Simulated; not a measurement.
# What settings do to one calculation: Cd started on a Li site next to a H vacancy in rocksalt LiH, 31 atoms, charge 0

unnamed code (PAW, plane waves), atoms fixed. The base input:

```yaml
crystal:
  lattice:
    - [7.959938, 0.000000, 0.000000]
    - [0.000000, 7.959938, 0.000000]
    - [0.000000, 0.000000, 3.979969]
  atoms:
    - { symbol: H, position: [0.248837, 0.004796, 0.982248] }
    - { symbol: H, position: [0.741482, 0.997380, 0.028330] }
    - { symbol: H, position: [0.762879, 0.517473, 0.978507] }
    - { symbol: H, position: [0.021138, 0.253039, 0.002237] }
    - { symbol: H, position: [0.015056, 0.744756, 0.062585] }
    - { symbol: H, position: [0.494779, 0.223997, 0.987530] }
    - { symbol: H, position: [0.490717, 0.754414, 0.003888] }
    - { symbol: H, position: [0.012385, 0.995410, 0.548622] }
    - { symbol: H, position: [0.018107, 0.496798, 0.463334] }
    - { symbol: H, position: [0.494560, 0.012976, 0.499663] }
    - { symbol: H, position: [0.473448, 0.504247, 0.502031] }
    - { symbol: H, position: [0.250779, 0.226105, 0.497823] }
    - { symbol: H, position: [0.251101, 0.764891, 0.471509] }
    - { symbol: H, position: [0.726161, 0.256756, 0.486888] }
    - { symbol: H, position: [0.770931, 0.764134, 0.465558] }
    - { symbol: Li, position: [0.987959, 0.002007, 0.999296] }
    - { symbol: Li, position: [0.014086, 0.480301, 0.993987] }
    - { symbol: Li, position: [0.487072, 0.020206, 0.028475] }
    - { symbol: Li, position: [0.234539, 0.253672, 0.014019] }
    - { symbol: Li, position: [0.263086, 0.754646, 0.014765] }
    - { symbol: Li, position: [0.744311, 0.270783, 0.992625] }
    - { symbol: Li, position: [0.772026, 0.730296, 0.013653] }
    - { symbol: Li, position: [0.241539, 0.997630, 0.523221] }
    - { symbol: Li, position: [0.238186, 0.500442, 0.522957] }
    - { symbol: Li, position: [0.731920, 0.989427, 0.467751] }
    - { symbol: Li, position: [0.759281, 0.496574, 0.511316] }
    - { symbol: Li, position: [0.997715, 0.239921, 0.510343] }
    - { symbol: Li, position: [0.000043, 0.745271, 0.483613] }
    - { symbol: Li, position: [0.494758, 0.274992, 0.479885] }
    - { symbol: Li, position: [0.498945, 0.743851, 0.528280] }
    - { symbol: Cd, position: [0.487594, 0.500220, 0.968958] }
kpoints:
  mp_grid: { grid: [2, 2, 2], shift: [0.5, 0.5, 0.5] }
hamiltonian:
  xc: pbesol
scf:
  occupations: { method: fermi_dirac, width: 0.01 }
output:
  forces: true
  eigenvalues: true
  stress: true
  populations: true
```

Command:

```sh
dft run in.yaml --threads 8 --pin off --max-ram 13300MiB --runs-dir r --events-out ev --progress --plain
```

It converged in 7 iterations and 1.4 s of wall time on 8 threads of a Platinum 8488C processor, on a host shared with other runs; peak host memory 0.71 GiB; largest force component 1.32 eV/Å, pressure 2.50 GPa. The cutoff was the default, 420 eV. The base isn't a converged reference: it has few k points, and its atoms are unrelaxed. Each run below changes the keys shown and caps the iterations.

```tsv
run	changed	ending	iterations	free energy less the base (meV per atom)	rms change of forces (eV/Å)	change of pressure (GPa)	wall time (s, shared host)
1	ecutrho_ratio 3, ecutwfc 240 eV, max_iter 100	converged	8	130.8	0.020	0.21	0.9 CPU
2	xc_grid 3 (2 is the default), n_extra_bands 4, max_iter 90	converged	7	0.0	0.000	0.00	1.2 CPU
3	width 0.5 eV, max_iter 60, k points a 1×1×2 mesh centred on Γ	converged	9	66.5	0.310	3.05	0.7 CPU
4	xc hf, occupations methfessel_paxton, max_iter 90	converged	33	other zero	0.281	5.11	36 CPU
5	accuracy high, xc pbe, max_iter 80, k points the single k point (½, ½, ½)	converged	10	other zero	0.207	-3.70	0.8 CPU
6	max_iter 9	converged	7	0.0	0.000	0.00	1.4 CPU
```

«Other zero»: another functional, charge or dispersion term moves the zero of energy, so the difference says nothing of accuracy.

Runs with exact exchange count the iterations of all their loops.

Task: Which changes leave the result alone, and which of the same physical model moves the forces most?

Result: The forces move by under 0.002 eV/Å in runs 2, 6. Run 3 (width 0.5 eV, max_iter 60, k points a 1×1×2 mesh centred on Γ) moves them most among the runs with the same functional, charge and dispersion term, by 0.310 eV/Å.

Hardware for the timed runs behind this: 8 threads of Intel Xeon Platinum 8488C. The machines were shared with other jobs. The program was a development build.
